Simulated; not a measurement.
**Relaxing an invented As3Se2 structure**

Level of theory: DFT PBE, scalar-relativistic, plane waves, PAW. Cutoff 420 eV, Gaussian smearing, Γ-centred meshes. Cell and atoms relax first on a coarse mesh, the cell is then made exact in the group found at 0.06 to 0.08 Å, and last on a converged mesh; the steps can't lower the symmetry of their start. No spin polarisation.

A trial structure of As3Se2 was built thus: species swapped into a database cell of In2Se3 (C2/m, No. 12), with Se on the In sites and As on the Se sites. Its size is a rough estimate.

```
CELL_PARAMETERS angstrom
3.37638 -1.95049 0.00000
3.37638 1.95049 0.00000
-0.02786 0.00000 9.67488
ATOMIC_POSITIONS crystal
As 0.00000 0.00000 0.50000
As 0.66820 0.66820 0.82365
As 0.33180 0.33180 0.17635
Se 0.66685 0.66685 0.31037
Se 0.33315 0.33315 0.68963
```

Formation energies are uncorrected and refer to the elements' standard structures at the same level.

Question: What does it relax into?

Answer: The symmetry goes from C2/m (No. 12) to P-3m1 (No. 164). The volume per atom shrinks by 3.4 %, from 25.5 to 24.6 Å³. The shortest distance goes from 2.60 Å (As–Se) to 2.52 Å (As–As). The end is written in a standard setting, so origin, axes and order of atoms can differ from the start's. Conventional cell: a = 3.665 Å, c = 10.586 Å. As on a site of symmetry -3m has 6 Se at 2.64 Å; As on a site of symmetry 3m is surrounded by 3 As at 2.52 Å; Se is surrounded by 3 As at 2.64 Å.

```
As Se
1.0
     3.66492    0.00000    0.00000
    -1.83246    3.17391    0.00000
     0.00000    0.00000   10.58618
As Se
3 2
Direct
  0.00000 0.00000 0.50000
  0.66667 0.33333 0.93538
  0.33333 0.66667 0.06462
  0.66667 0.33333 0.35010
  0.33333 0.66667 0.64990
```

Question: How does it come out in energy, and is it a metal?

Answer:

- Formation energy: −0.01 eV/atom
- Gap on the 12×12×4 mesh of the 5-atom cell: 0 eV (a metal)

The formation energy is too near zero to say whether this cell lies below the elements.

The last run used Gaussian smearing of 0.10 eV. For metals, differences of a few meV/atom aren't resolved. Weakly bound directions are ill-defined at this level, which has no dispersion term. An odd number of electrons in the primitive cell allows no gap without spin; a larger cell or a magnetic state could open one. The cell is a metal run without spin; a magnetic state may lie lower. The reference forms of As and Se are held partly by dispersion forces, which this level lacks. A structure relaxed within its symmetry needn't be a true minimum. Another cell of the same search, in C2/m, lies 41 meV/atom lower, so this cell isn't the stable form at this level.

Time and hardware: 3 of the runs behind this (PBE cell relaxation; inputs of 5 to 10 atoms) took 85 s to 6.9 min of wall time each, on 1 to 4 threads of AMD EPYC (Zen 3). Launch command of the longest: `dft run input.yaml --threads 1 --pin off --max-ram 2560MiB --backend cpu --events-out ev --progress --plain --runs-dir out`. The hosts were shared with other jobs. The program was a development build.
